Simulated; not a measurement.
All numbers below come from an electronic-structure code, DFT PBE, scalar-relativistic, plane waves, PAW. Settings: cutoff 420 eV, Γ-centred meshes spaced at most about 0.3 Å⁻¹, and about 0.25 Å⁻¹ or finer for metals (2π included), Gaussian smearing. No cell keeps a magnetic moment.

All energies are static (0 K, no zero-point motion).

Two relaxed structures of Re₂GeSe₃:

A.

```
Re Ge Se
1.0
     3.11553    0.00000    0.00000
    -1.55776    2.69813    0.00000
     0.00000    0.00000   13.00902
Re Ge Se
2 1 3
Direct
  0.33333 0.66667 0.65674
  0.66667 0.33333 0.34326
  0.00000 0.00000 0.00000
  0.33333 0.66667 0.21150
  0.66667 0.33333 0.78850
  0.00000 0.00000 0.50000
```

B.

```
Re Ge Se
1.0
     3.93581    0.00000    0.00000
    -1.96790    3.40851    0.00000
     0.00000    0.00000   10.42940
Re Ge Se
2 1 3
Direct
  0.66667 0.33333 0.38322
  0.66667 0.33333 0.61677
  0.00000 0.00000 0.00000
  0.00000 0.00000 0.26634
  0.00000 0.00000 0.73366
  0.33333 0.66667 0.50000
```

**Question.** Which form is favoured at zero pressure, and by what margin per atom?

**Answer.** A is lower, by 121 meV/atom. A has space group P-3m1 (No. 164), 18.2 Å³/atom and no gap on its mesh; B has space group P-6m2 (No. 187), 23.3 Å³/atom and no gap. Even the lower one lies +0.26 eV/atom against the reference forms of the elements (uncorrected), so neither is stable at this level. In A, Re is surrounded by 3 Se at 2.48 Å, 3 Se at 2.72 Å and 6 Re at 3.12 Å; around Ge lie 6 Ge at 3.12 Å and 6 Se at 3.29 Å; Se on a site of symmetry 3m has 3 Re at 2.48 Å, 6 Se at 3.12 Å and 3 Ge at 3.29 Å; 1 more site not described. In B, Re is surrounded by 1 Re at 2.44 Å and 6 Se at 2.58 Å; Ge is surrounded by 2 Se at 2.78 Å; Se on a site of symmetry 3m has 3 Re at 2.58 Å and 1 Ge at 2.78 Å; 1 more site not described. Both come from invented guesses. The lowest form computed isn't among them: it has space group P4mm (No. 99), 20.1 Å³/atom and lies 108 meV/atom below the best shown.

No dispersion correction is applied, so the spacing and binding between layers, chains or molecules are poorly described (P-3m1), and this can change margins and order among such cells. Spin–orbit coupling, which can matter for Re, is left out. Cells relaxed within their symmetry can be saddle points. Some types were kept out of the candidates beforehand, so the set may lack a known form.
